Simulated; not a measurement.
# Pressure coefficients of TlCl

```cif
data_structure
_symmetry_space_group_name_H-M 'Fm-3m'
_symmetry_Int_Tables_number 225
_cell_length_a 6.5310
_cell_length_b 6.5310
_cell_length_c 6.5310
_cell_angle_alpha 90.000
_cell_angle_beta 90.000
_cell_angle_gamma 90.000
_cell_volume 278.58
loop_
_atom_site_label
_atom_site_type_symbol
_atom_site_symmetry_multiplicity
_atom_site_Wyckoff_symbol
_atom_site_fract_x
_atom_site_fract_y
_atom_site_fract_z
_atom_site_occupancy
Tl1 Tl 4 a 0.00000 0.00000 0.00000 1
Cl1 Cl 4 b 0.50000 0.00000 0.00000 1
```

The runs use the primitive cell with vectors (0.000, 3.266, 3.266), (3.266, 0.000, 3.266), (3.266, 3.266, 0.000) Å, to which the k mesh refers.

The cell was built from the rocksalt type and relaxed in the same program, and has space group Fm-3m; it needn't be a known or the stable phase.

Spin–orbit coupling is left out, though it moves levels of the heavy atoms by tenths of an eV or more.

These are results of DFT, PBE, all-electron LAPW, scalar-relativistic, not measurements.

The runs use a Γ-centred 12×12×12 k mesh, Fermi–Dirac smearing of 0.05 eV, basis error target 1 meV/atom, no spin polarisation.

The cell is scaled evenly with fractional coordinates held. Semilocal gaps are too small, but their slopes carry over better.

```
V/V(cell)  P (GPa)  gap on the k mesh (eV)
   0.9750     0.50                   2.476
   1.0000     0.01                   2.556
   1.0250    -0.41                   2.629
   1.0500    -0.77                   2.694
```

Problem. From the rows at 0.9750 and 1.0250, what is the bulk modulus at the cell's volume?

Solution. B = −ΔP/Δln V = −[(-0.41) − (0.50)]/0.05001 = 18.2 GPa.

Problem. What are the gap's volume deformation potential and pressure coefficient?

Solution. dEg/dln V = (2.629 − 2.476)/0.05001 = 3.06 eV, and dEg/dP = −(dEg/dln V)/B = -168 meV/GPa: pressure narrows the gap.

Problem. Predict the row at V/V(cell) = 0.9500. How far is a linear estimate of P off?

Solution. P = 1.07 GPa, gap 2.388 eV. The linear estimate P(cell) − B ln(V/V(cell)) = 0.94 GPa misses by 0.13 GPa, since the modulus grows under compression.

Time and hardware: 5 timed runs behind this (inputs of 2 atoms) needed 16 to 23 s of wall time each (median 16 s), on one thread of Arm Neoverse V1. Launch command: `dft run input.yaml --threads 1 --pin off --max-ram 2048MiB --backend cpu --events-out ev --progress --plain --runs-dir out`. The hosts were shared with other jobs. The program was a development build.
